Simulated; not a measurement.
## An added S started as a split pair with a S atom in zincblende ZnS, 65 atoms, charge 0

All numbers come from an electronic-structure code (PAW, plane waves, no spin–orbit coupling) at the single k point (¼, ¼, ¼) without its symmetry partners. The atoms were relaxed with PBEsol in a fixed cell; other functionals are single points on those atoms unless said otherwise. The valence top and gap of the host come from its small cell on a dense mesh, with the band extrema sought between the mesh points, lined up by the mean potential, PBEsol gap 2.09 eV, HSE06 gap 3.46 eV.

Relaxed structure:

```
Zn S
1.0
    10.71254    0.00000    0.00000
     0.00000   10.71254    0.00000
     0.00000    0.00000   10.71254
Zn S
32 33
Direct
  0.00055 0.00092 0.99767
  0.00918 0.00953 0.49367
  0.00100 0.49874 0.00256
  0.99821 0.50203 0.50072
  0.49845 0.00129 0.00246
  0.50168 0.99856 0.50076
  0.49689 0.49719 0.00179
  0.48624 0.48663 0.48608
  0.24862 0.24895 0.99943
  0.24724 0.24759 0.49809
  0.24418 0.75164 0.00337
  0.24892 0.74930 0.50050
  0.75126 0.24457 0.00329
  0.74894 0.24930 0.50052
  0.74956 0.74993 0.99965
  0.77303 0.77331 0.46422
  0.25100 0.00126 0.24918
  0.24937 0.99831 0.75005
  0.24836 0.49887 0.25019
  0.24755 0.49888 0.75102
  0.75262 0.00445 0.24476
  0.74944 0.99614 0.74775
  0.74939 0.49946 0.24554
  0.75302 0.48780 0.76297
  0.00091 0.25132 0.24920
  0.99789 0.24970 0.75006
  0.00409 0.75301 0.24473
  0.99588 0.74979 0.74783
  0.49854 0.24868 0.25019
  0.49860 0.24799 0.75102
  0.49912 0.74975 0.24555
  0.48708 0.75324 0.76310
  0.12407 0.12441 0.12476
  0.12665 0.12702 0.62730
  0.12493 0.62335 0.12587
  0.12369 0.62472 0.62501
  0.62300 0.12527 0.12581
  0.62438 0.12404 0.62502
  0.62345 0.62381 0.12286
  0.57036 0.57097 0.66192
  0.37210 0.37243 0.12666
  0.36809 0.36844 0.62593
  0.37247 0.87526 0.12426
  0.37516 0.87318 0.62441
  0.87489 0.37277 0.12427
  0.87281 0.37554 0.62440
  0.87555 0.87594 0.12264
  0.88827 0.88855 0.61991
  0.37486 0.12374 0.37596
  0.37299 0.12313 0.87540
  0.37311 0.62636 0.37165
  0.36492 0.62228 0.88440
  0.87512 0.12740 0.37312
  0.87333 0.12324 0.87366
  0.88143 0.62290 0.36364
  0.87676 0.62245 0.87967
  0.12341 0.37519 0.37595
  0.12273 0.37328 0.87542
  0.12705 0.87549 0.37310
  0.12295 0.87374 0.87369
  0.62599 0.37348 0.37168
  0.62207 0.36544 0.88426
  0.62259 0.88173 0.36373
  0.62203 0.87695 0.87950
  0.70825 0.70822 0.64785
```

Chemical potentials μ are those of reference phases of the elements at zero temperature by the same functional (the usual solids, diamond for C, grey Sn, and the molecules H2, N2, O2, F2, Cl2, Br2 and S8).

| functional | E(defect) − E(host) − Σ nμ + q·E_VBM (eV) | monopole (eV) | alignment (eV) | formation energy at E_F = VBM (eV) | moment (μB) | wall time, shared host |
| --- | --- | --- | --- | --- | --- | --- |
| PBEsol | 2.46 | 0.00 | 0.00 | 2.46 | 0 (no spin) | 12 s on NVIDIA GB300 (relaxation) |

(1) Estimate the formation energy and moment that HSE06 gives on these atoms.

HSE06 one-electron levels near the gap (the ten most localised at most), from the host's valence top:

| level (eV) | spin | filling | atoms sharing it | element of the atom with most weight |
| --- | --- | --- | --- | --- |
| -0.11 | both | 2.00 | 47.2 | spread |
| -0.07 | both | 2.00 | 43.9 | spread |
| 0.20 | both | 2.00 | 7.0 | S |
| 0.54 | both | 2.00 | 4.3 | S |

All elements are taken at their own reference at once; growth conditions shift these energies, within the limits that competing phases set.

One k point and a cell of this size can leave errors of several tenths of an eV in such numbers.

Answers

(1) 3.05 eV at E_F = VBM, moment 0 (no spin).
